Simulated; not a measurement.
**ZnCdSe2: the cell at several levels of theory**

Aim: relax ZnCdSe2 as one 4-atom ordering (R3m) on the zincblende lattice with PBE and r2SCAN and see how far the functionals disagree on the cell. This is a trial cell built on a prototype, not taken from a measured structure, and it needn't be the compound's ground state.

The runs shown are made with an electronic-structure code. PAW datasets, plane waves, zero pressure. The calculation is spin-unpolarised, and the structure need not be a phase that has been made.

**1. Starting point**

This is the cell as the run starts from it, not yet at rest; its lengths are not the crystal's.

Space group R3m (No. 160), trigonal; a = 4.002 Å, c = 19.606 Å in the conventional setting, 22.66 Å³ an atom. Around Zn lie 4 Se at 2.45 Å; around Cd lie 4 Se at 2.45 Å; around Se lie 3 Zn at 2.45 Å and 1 Cd at 2.45 Å; around Se lie 3 Cd at 2.45 Å and 1 Zn at 2.45 Å.

As a file:

```cif
data_structure
_symmetry_space_group_name_H-M 'P 1'
_symmetry_Int_Tables_number 1
_cell_length_a 6.9319
_cell_length_b 6.9319
_cell_length_c 6.9319
_cell_angle_alpha 33.557
_cell_angle_beta 33.557
_cell_angle_gamma 33.557
_cell_volume 90.65
loop_
_atom_site_label
_atom_site_type_symbol
_atom_site_fract_x
_atom_site_fract_y
_atom_site_fract_z
_atom_site_occupancy
Zn1 Zn 0.00000 0.00000 0.00000 1
Cd1 Cd 0.50000 0.50000 0.50000 1
Se1 Se 0.37500 0.37500 0.37500 1
Se2 Se 0.87500 0.87500 0.87500 1
```

**2. Relaxing with PBE**

input.yaml reads:

```yaml
crystal:
  lattice:
    - [2.0010698205, 1.1553181996, 6.5354666667]
    - [-2.0010698205, 1.1553181996, 6.5354666667]
    - [0.0, -2.3106363991, 6.5354666667]
  atoms:
    - { symbol: Zn, position: [1.0, 0.0, 0.0] }
    - { symbol: Cd, position: [0.5, 0.5, 0.5] }
    - { symbol: Se, position: [0.375, 0.375, 0.375] }
    - { symbol: Se, position: [0.875, 0.875, 0.875] }
kpoints:
  mp_grid: { grid: [6, 6, 6] }
hamiltonian:
  xc: pbe
scf:
  occupations: { method: fermi_dirac, width: 0.02 }
relax:
  f_tol: 0.005
  cell: {}
```

The run is started by

```console
$ dft run input.yaml --threads 2 --pin off --max-ram 2211MiB --backend cpu --events-out ev --progress --plain --runs-dir out
```

The log of the run:

```text
Warning: RAYON_NUM_THREADS=2 ignored (pool sized by the plan → 2); use --threads N
basis.fft_grid_basis auto: the FFT boxes are laid along the combinations [[1, 0, -1], [0, 1, -1], [0, 0, 1]] of the cell's own vectors, 4.002, 4.002 and 6.932 Å long. The dense box has 27×27×48 points. Along the cell's own vectors, as sized, it would have 48×48×48, 3.16 times as many. Of the 6 symmetry operations that the crystal satisfies within crystal.symmetry.tolerance (time reversal apart; of a slab, those that keep its plane) the dense box along the cell's own vectors carries 6, and the one as laid loses 4 of those. basis.fft_grid_basis: typed keeps the cell's own vectors: state it where this run's energies or levels are differenced outside the engine with another run's, or held beside a run that keeps those vectors.
Engine: dft, aarch64-unknown-linux-gnu
Pseudopotentials: kind: paw
Pseudopotential: Zn, paw, valence charge 12, recommended cutoff 420 eV (normal), Zn.paw
Pseudopotential: Cd, paw, valence charge 20, recommended cutoff 420 eV (normal), Cd.paw
Pseudopotential: Se, paw, valence charge 16, recommended cutoff 420 eV (normal), Se.paw
Functional definition: PBE
  parameter kappa = 0.804
  parameter beta = 0.06672455060314922
  exchange = pbe_x(kappa = kappa, mu = beta*pi^2/3)
  correlation = pbe_c(beta = beta)
Crystal: 4 atoms, lattice volume = 90.655 Å³
Basis set: ecut = 420 eV, 1779 PW (Γ), FFT grids on a1−a3, a2−a3, a3, exchange–correlation on 54×54×96 points (8 copies of the dense FFT grid, shifted against one another)
Bands: 39, of which v1, the nominal top of the filled ones, is band 32 counted from 1 (31 counted from 0)
Symmetry: 6 space group operations
Space group: R3m (ITA 160), of the structure as read, at distance tolerance 4.5e-5 Å
k-points: 32 of 216 (time reversal used)
Non-local potential: Zn, projectors of the file, l = 0: 2, l = 1: 2, l = 2: 3, l = 3: 1
Non-local potential: Cd, projectors of the file, l = 0: 3, l = 1: 2, l = 2: 2, l = 3: 1
Non-local potential: Se, projectors of the file, l = 0: 2, l = 1: 2, l = 2: 3, l = 3: 1
PAW form: soft (Blöchl's): semilocal exchange-correlation on the pseudo side does not see the compensation charge
PAW one-centre angular grid: Zn, 590 points (default); XC on 64 Gauss nodes
PAW one-centre angular grid: Cd, 590 points (default); XC on 64 Gauss nodes
PAW one-centre angular grid: Se, 590 points (default); XC on 64 Gauss nodes
Initial density: superposition of atomic densities (neutral atoms: chi_scale 0, normalization atom), corrected by the library's trained network
Initial wavefunctions: pseudopotential atomic-orbital guess
Functional: x = pbe(κ = 0.804, μ = 0.2195149727645171), c = pbe(β = 0.06672455060314922)
SCF iter   1: F=—  HF=-22513.539689 eV  |F-HF|=—  |Δ(HF+E_count)|=         —  Δρ=6.83e-4  dr2=5.42e-4  ethr=1.77e-3  ⟨swp⟩=6.2  Hψ=4796  notcnv=0
preconditioner: auto → Resta (q_TF=auto, 2.574 Å⁻¹)  ε∞=4.7  [insulator: Δε(μ)=1.087 eV  Ē_g=12.190 eV  σ=0.020 eV  W_gap=1.00  n_scr=28 (ndim 8)  ℏωp=23.4 eV  f_vac=0.131  D(μ)=0.00/eV (n_scr^D=0)  ε∞_Penn≈4.7]
SCF iter   2: F=—  HF=-22513.541035 eV  |F-HF|=—  |Δ(HF+E_count)|=   1.35e-3  Δρ=4.32e-4  dr2=2.02e-4  ethr=8.48e-7  ⟨swp⟩=2.0  Hψ=2538  notcnv=0  defer=29
SCF iter   3: F=—  HF=-22513.541019 eV  |F-HF|=—  |Δ(HF+E_count)|=   1.56e-5  Δρ=1.88e-4  dr2=4.22e-5  ethr=3.16e-7  ⟨swp⟩=2.0  Hψ=1630  notcnv=0  defer=29
SCF iter   4: F=—  HF=-22513.541035 eV  |F-HF|=—  |Δ(HF+E_count)|=   1.60e-5  Δρ=9.47e-5  dr2=6.84e-6  ethr=6.59e-8  ⟨swp⟩=2.0  Hψ=1757  notcnv=0  defer=29
SCF iter   5: F=—  HF=-22513.541036 eV  |F-HF|=—  |Δ(HF+E_count)|=   1.21e-6  Δρ=5.12e-5  dr2=2.10e-6  ethr=1.07e-8  ⟨swp⟩=2.0  Hψ=1684  notcnv=0  defer=29
SCF iter   6: F=—  HF=-22513.541038 eV  |F-HF|=—  |Δ(HF+E_count)|=   1.86e-6  Δρ=1.76e-5  dr2=3.56e-7  ethr=3.28e-9  ⟨swp⟩=2.0  Hψ=1633  notcnv=0  defer=29
SCF iter   7: F=-22513.541039 eV  HF=-22513.541039 eV  |F-HF|=2.11e-8  |Δ(HF+E_count)|=   3.91e-7  Δρ=4.40e-6  dr2=1.77e-8  ethr=1.56e-10  ⟨swp⟩=4.6  Hψ=4450  notcnv=0
SCF 1 converged in 7 iterations: F = -22513.541039 eV  dr2 = 1.77e-8
relax step   1: F+E_penalty+E_count = -22513.54103874 eV  Δ(F+E_penalty+E_count) = +0.000e0 eV  max|allowed force component| = 1.638e0 eV/Å  Δτ_max = 0.0000 Å  P = +12.595 GPa  Ω = 90.655 Å³  (7 SCF iters, dr2 threshold 1.00e-7 eV, accepted)
Crystal: 4 atoms, lattice volume = 104.396 Å³
Basis set: ecut = 420 eV, 1973 PW (Γ), FFT grids on a1−a3, a2−a3, a3, exchange–correlation on 54×54×96 points (8 copies of the dense FFT grid, shifted against one another)
Initial density: handed on by an earlier stage of this run
Initial wavefunctions: those handed on with the density
iter 1 solved again at ethr=2.54e-4 eV; its pass at ethr=3.10e-3 eV (dr2=1.63e-1 eV) is discarded
SCF iter   1: F=—  HF=-22514.258895 eV  |F-HF|=—  |Δ(HF+E_count)|=         —  Δρ=1.18e-2  dr2=1.62e-1  ethr=2.54e-4  ⟨swp⟩=1.9  Hψ=7441  notcnv=0
preconditioner: auto → Resta (q_TF=auto, 2.515 Å⁻¹)  ε∞=4.6  [insulator: Δε(μ)=0.692 eV  Ē_g=11.460 eV  σ=0.020 eV  W_gap=1.00  n_scr=28 (ndim 8)  ℏωp=21.8 eV  f_vac=0.183  D(μ)=0.00/eV (n_scr^D=0)  ε∞_Penn≈4.6]
SCF iter   2: F=—  HF=-22514.216399 eV  |F-HF|=—  |Δ(HF+E_count)|=   4.25e-2  Δρ=5.58e-3  dr2=2.77e-2  ethr=2.53e-4  ⟨swp⟩=3.9  Hψ=2522  notcnv=0
SCF iter   3: F=—  HF=-22514.213246 eV  |F-HF|=—  |Δ(HF+E_count)|=   3.15e-3  Δρ=2.15e-3  dr2=4.45e-3  ethr=4.33e-5  ⟨swp⟩=3.0  Hψ=2660  notcnv=0  defer=64
SCF iter   4: F=—  HF=-22514.212599 eV  |F-HF|=—  |Δ(HF+E_count)|=   6.46e-4  Δρ=1.03e-3  dr2=1.31e-3  ethr=6.96e-6  ⟨swp⟩=2.3  Hψ=1951  notcnv=0  defer=64
SCF iter   5: F=—  HF=-22514.213368 eV  |F-HF|=—  |Δ(HF+E_count)|=   7.68e-4  Δρ=3.33e-4  dr2=2.01e-4  ethr=2.05e-6  ⟨swp⟩=2.0  Hψ=2099  notcnv=0  defer=64
SCF iter   6: F=—  HF=-22514.213478 eV  |F-HF|=—  |Δ(HF+E_count)|=   1.11e-4  Δρ=1.42e-4  dr2=3.99e-5  ethr=3.14e-7  ⟨swp⟩=2.0  Hψ=2144  notcnv=0  defer=64
SCF iter   7: F=—  HF=-22514.213549 eV  |F-HF|=—  |Δ(HF+E_count)|=   7.06e-5  Δρ=4.61e-5  dr2=2.78e-6  ethr=6.23e-8  ⟨swp⟩=2.0  Hψ=1760  notcnv=0  defer=64
SCF iter   8: F=—  HF=-22514.213555 eV  |F-HF|=—  |Δ(HF+E_count)|=   6.39e-6  Δρ=1.51e-5  dr2=3.33e-7  ethr=6.25e-10  ⟨swp⟩=4.0  Hψ=5869  notcnv=0
SCF iter   9: F=-22514.213555 eV  HF=-22514.213555 eV  |F-HF|=6.54e-8  |Δ(HF+E_count)|=   7.46e-8  Δρ=5.63e-6  dr2=3.19e-8  ethr=5.21e-10  ⟨swp⟩=5.0  Hψ=5141  notcnv=0
SCF 2 converged in 9 iterations: F = -22514.213555 eV  dr2 = 3.19e-8
relax step   2: F+E_penalty+E_count = -22514.21355522 eV  Δ(F+E_penalty+E_count) = -6.725e-1 eV  max|allowed force component| = 2.929e-1 eV/Å  Δτ_max = 0.1397 Å  P = +0.862 GPa  Ω = 104.396 Å³  energy of the carried Pulay correction = -3.958e-3 eV  (9 SCF iters, dr2 threshold 4.00e-7 eV, accepted)
Crystal: 4 atoms, lattice volume = 105.974 Å³
Basis set: ecut = 420 eV, 2069 PW (Γ), FFT grids on a1−a3, a2−a3, a3, exchange–correlation on 54×54×96 points (8 copies of the dense FFT grid, shifted against one another)
iter 1 solved again at ethr=1.10e-5 eV; its pass at ethr=3.10e-3 eV (dr2=7.06e-3 eV) is discarded
SCF iter   1: F=—  HF=-22514.228667 eV  |F-HF|=—  |Δ(HF+E_count)|=         —  Δρ=2.40e-3  dr2=7.59e-3  ethr=1.10e-5  ⟨swp⟩=2.0  Hψ=6951  notcnv=0
preconditioner: auto → Resta (q_TF=auto, 2.508 Å⁻¹)  ε∞=4.6  [insulator: Δε(μ)=0.622 eV  Ē_g=11.437 eV  σ=0.020 eV  W_gap=1.00  n_scr=28 (ndim 8)  ℏωp=21.6 eV  f_vac=0.174  D(μ)=0.00/eV (n_scr^D=0)  ε∞_Penn≈4.6]
SCF iter   2: F=—  HF=-22514.226686 eV  |F-HF|=—  |Δ(HF+E_count)|=   1.98e-3  Δρ=1.06e-3  dr2=1.15e-3  ethr=1.10e-5  ⟨swp⟩=2.9  Hψ=1734  notcnv=0
SCF iter   3: F=—  HF=-22514.226434 eV  |F-HF|=—  |Δ(HF+E_count)|=   2.52e-4  Δρ=3.59e-4  dr2=1.15e-4  ethr=1.80e-6  ⟨swp⟩=2.0  Hψ=2322  notcnv=0
SCF iter   4: F=—  HF=-22514.226433 eV  |F-HF|=—  |Δ(HF+E_count)|=   7.06e-7  Δρ=2.08e-4  dr2=4.68e-5  ethr=1.80e-7  ⟨swp⟩=2.7  Hψ=1891  notcnv=0
SCF iter   5: F=—  HF=-22514.226426 eV  |F-HF|=—  |Δ(HF+E_count)|=   6.91e-6  Δρ=6.86e-5  dr2=7.75e-6  ethr=7.32e-8  ⟨swp⟩=2.0  Hψ=1571  notcnv=0
SCF iter   6: F=—  HF=-22514.226427 eV  |F-HF|=—  |Δ(HF+E_count)|=   1.42e-6  Δρ=2.12e-5  dr2=1.02e-6  ethr=1.21e-8  ⟨swp⟩=2.0  Hψ=2171  notcnv=0
SCF iter   7: F=-22514.226428 eV  HF=-22514.226428 eV  |F-HF|=1.18e-7  |Δ(HF+E_count)|=   7.69e-7  Δρ=9.93e-6  dr2=1.30e-7  ethr=6.25e-10  ⟨swp⟩=5.0  Hψ=4858  notcnv=0
SCF 3 converged in 7 iterations: F = -22514.226428 eV  dr2 = 1.30e-7
relax step   3: F+E_penalty+E_count = -22514.22642830 eV  Δ(F+E_penalty+E_count) = -1.287e-2 eV  max|allowed force component| = 4.713e-2 eV/Å  Δτ_max = 0.0333 Å  P = +0.145 GPa  Ω = 105.974 Å³  energy of the carried Pulay correction = -4.377e-3 eV  (7 SCF iters, dr2 threshold 4.00e-7 eV, accepted)
[... 9 lines left out ...]
relax step   4: F+E_penalty+E_count = -22514.22674791 eV  Δ(F+E_penalty+E_count) = -3.196e-4 eV  max|allowed force component| = 1.134e-2 eV/Å  Δτ_max = 0.0060 Å  P = -0.000 GPa  Ω = 106.280 Å³  energy of the carried Pulay correction = -4.458e-3 eV  (5 SCF iters, dr2 threshold 1.39e-7 eV, accepted)
[... 9 lines left out ...]
relax step   5: F+E_penalty+E_count = -22514.22676070 eV  Δ(F+E_penalty+E_count) = -1.279e-5 eV  max|allowed force component| = 4.597e-3 eV/Å  Δτ_max = 0.0008 Å  P = -0.006 GPa  Ω = 106.289 Å³  energy of the carried Pulay correction = -4.460e-3 eV  (5 SCF iters, dr2 threshold 8.03e-9 eV, accepted)
[... 15 lines left out ...]
relax step   6: F+E_penalty+E_count = -22514.23070947 eV  Δ(F+E_penalty+E_count) = -3.949e-3 eV  max|allowed force component| = 5.871e-3 eV/Å  Δτ_max = 0.0000 Å  P = -0.010 GPa  Ω = 106.289 Å³  stress off target by 2.86e-2 GPa  SCF on the basis re-selected at this cell (its energy is not comparable with the rows above)  (10 SCF iters)
[... 8 lines left out ...]
relax step   7: F+E_penalty+E_count = -22514.23071201 eV  Δ(F+E_penalty+E_count) = -2.541e-6 eV  max|allowed force component| = 2.363e-3 eV/Å  Δτ_max = 0.0008 Å  P = -0.011 GPa  Ω = 106.289 Å³  (5 SCF iters, dr2 threshold 2.15e-9 eV, accepted)
iter 1 solved again at ethr=9.84e-8 eV; its pass at ethr=3.10e-3 eV (dr2=6.30e-5 eV) is discarded
SCF iter   1: F=—  HF=-22514.230714 eV  |F-HF|=—  |Δ(HF+E_count)|=         —  Δρ=9.85e-7  dr2=1.02e-9  ethr=9.84e-8  ⟨swp⟩=3.0  Hψ=8023  notcnv=0
eigensolver tolerance schedule: the retry pair's looser diagonalisation over-reported the residual by 61963.25 of it (diagonalisation noise at an unbounded share of the residual, at the tolerance the schedule requests for it); recorded, not acted on — ethr = c·dr2/N_el stays at c = 1.0e-1
SCF iter   2: F=—  HF=-22514.230712 eV  |F-HF|=—  |Δ(HF+E_count)|=   2.06e-6  Δρ=6.49e-7  dr2=4.93e-10  ethr=1.59e-12  ⟨swp⟩=3.0  Hψ=3264  notcnv=0
SCF iter   3: F=—  HF=-22514.230712 eV  |F-HF|=—  |Δ(HF+E_count)|=  2.76e-10  Δρ=3.65e-7  dr2=1.93e-10  ethr=1.00e-12  ⟨swp⟩=2.0  Hψ=1458  notcnv=0
SCF iter   4: F=—  HF=-22514.230712 eV  |F-HF|=—  |Δ(HF+E_count)|=  2.11e-10  Δρ=2.29e-7  dr2=4.05e-11  ethr=1.00e-12  ⟨swp⟩=2.0  Hψ=1571  notcnv=0
SCF iter   5: F=-22514.230712 eV  HF=-22514.230712 eV  |F-HF|=7.28e-12  |Δ(HF+E_count)|=    0.00e0  Δρ=9.67e-8  dr2=5.16e-12  ethr=1.00e-12  ⟨swp⟩=4.0  Hψ=4023  notcnv=0
SCF 8 converged in 5 iterations: F = -22514.230712 eV  dr2 = 5.16e-12
relax step   8: F+E_penalty+E_count = -22514.23071201 eV  Δ(F+E_penalty+E_count) = -2.547e-10 eV  max|allowed force component| = 2.372e-3 eV/Å  Δτ_max = 0.0000 Å  P = -0.011 GPa  Ω = 106.289 Å³  stress off target by 1.26e-2 GPa  SCF on the basis re-selected at this cell (its energy is not comparable with the rows above)  (5 SCF iters)
basis re-selected at this cell: Δ(F+E_penalty+E_count) = -2.547e-10 eV, ΔP = +0.000 GPa vs the last step (what re-selecting the basis moved, of the pressure what is left beyond the Pulay correction that the steps carried, after the strain that the cell walked since its last selection, with what the two solves' SCF thresholds leave and, on support functions, any second-order correction that the steps lacked; it is no measure of the basis error at this ecutwfc). This SCF's stress stands 1.26e-2 GPa from its target on what of the cell is left free (relax.cell.stress_tol is 5.00e-2 GPa) and its largest allowed force component is 2.37e-3 eV/Å (relax.f_tol is 5.00e-3 eV/Å): within both
SCF converged after 5 iterations
Free energy (F): -22514.230712 eV
Harris-Foulkes:  -22514.230712 eV  (|F-HF|=7.28e-12)
Internal energy: -22514.230712 eV  (E = F + TS)
E sigma→0 (E₀):  -22514.230712 eV
Fermi energy:    6.959239 eV
--- Per-component energies (eV) ---
  E_band       = -1302.559363
  E_kinetic    = 871.956292
  E_local      = -10972.987784  (includes V_loc(G=0)·N_el)
  E_nonlocal   = -543.038688
  E_hartree    = 5155.749608
  E_xc         = -521.350936
  E_vxc        = -468.613839  (∫ρ·V_xc dr)
  E_paw        = -9735.128364  (= ΣΔE_a)
  E_vpaw       = -501.373126  (= ΣTr[D̂ρ^β])
  E_aug_tail   = -0.001512  (compensation charges beyond the density's cutoff)
  E_ewald      = -6769.429329
  E_smearing   = -0.000000  (= −TS)
  E_closure    = 0.000000  (closes the sum)
  Σ components = -22514.230712   (vs F -22514.230712, Δ=0.00e0)
--- Forces (eV/Å), atoms counted from 1 ---
  atom   1  Zn    -0.00000000     0.00000000     0.00149356
  atom   2  Cd    -0.00000000     0.00000000     0.00237267
  atom   3  Se     0.00000000    -0.00000000    -0.00161816
  atom   4  Se     0.00000000    -0.00000000    -0.00224719
  max |Σ_I F_I| component: 8.86e-7 eV/Å
--- Stress (GPa, compression-positive) ---
       -0.012601       0.000000       0.000000
        0.000000      -0.012601       0.000000
        0.000000       0.000000      -0.008465
  P = ⅓ Tr σ = -0.0112 GPa (-0.112 kbar)
--- Relaxed structure (6 steps of the walk, 6 accepted, 2 SCFs on fresh bases) ---
  F+E_penalty+E_count = -22514.23071201 eV   max|allowed force component| = 2.372e-3 eV/Å   (the final SCF, on the basis selected at the relaxed cell)
  cell:  # Å, volume = 106.2889 Å³
    - [2.104634133884787, 1.2151110837617227, 6.9269832040959765]
    - [-2.104634133884787, 1.2151110837617227, 6.9269832040959765]
    - [1.7416813813789902e-33, -2.43022216747045, 6.926983204105272]
  atoms:
    - { symbol: Zn, position: [1.0003557516925723, 0.00035575169257229255, 0.00035575169257218153] }
    - { symbol: Cd, position: [0.4984227851959686, 0.4984227851959686, 0.4984227851959686] }
    - { symbol: Se, position: [0.36990980009389807, 0.36990980009389807, 0.3699098000938981] }
    - { symbol: Se, position: [0.8813116630175616, 0.8813116630175616, 0.8813116630175614] }
```

Wall time 72 s (2 threads of an Arm CPU, shared host); peak memory 0.5 GiB.

The path of the relaxation:

```
step  energy change (meV/atom)  largest force (eV/Å)  pressure (GPa)  volume (Å³/atom)
   1                       0.0                1.6378           12.60            22.664
   2                    -168.1                0.2929            0.86            26.099
   3                    -171.3                0.0471            0.15            26.494
   4                    -171.4                0.0113            0.00            26.570
   5                    -171.4                0.0046           -0.01            26.572
   6                    -172.4                0.0059           -0.01            26.572
   7                    -172.4                0.0024           -0.01            26.572
   8                    -172.4                0.0024           -0.01            26.572
```

Step 6 solves the same cell on a plane-wave basis chosen anew, so the energy can jump there without a move.

The table lists every geometry solved, with passes on a fresh basis, whose energies don't compare exactly with the rows above.

```
                       before   after    change
                a (Å)   4.002   4.209   +5.18 %
                c (Å)  19.606  20.781   +5.99 %
     volume (Å³/atom)  22.664  26.572  +17.25 %
shortest distance (Å)   2.451   2.474   +0.94 %
          space group     R3m     R3m      same
```

[end of part 1 of 2]
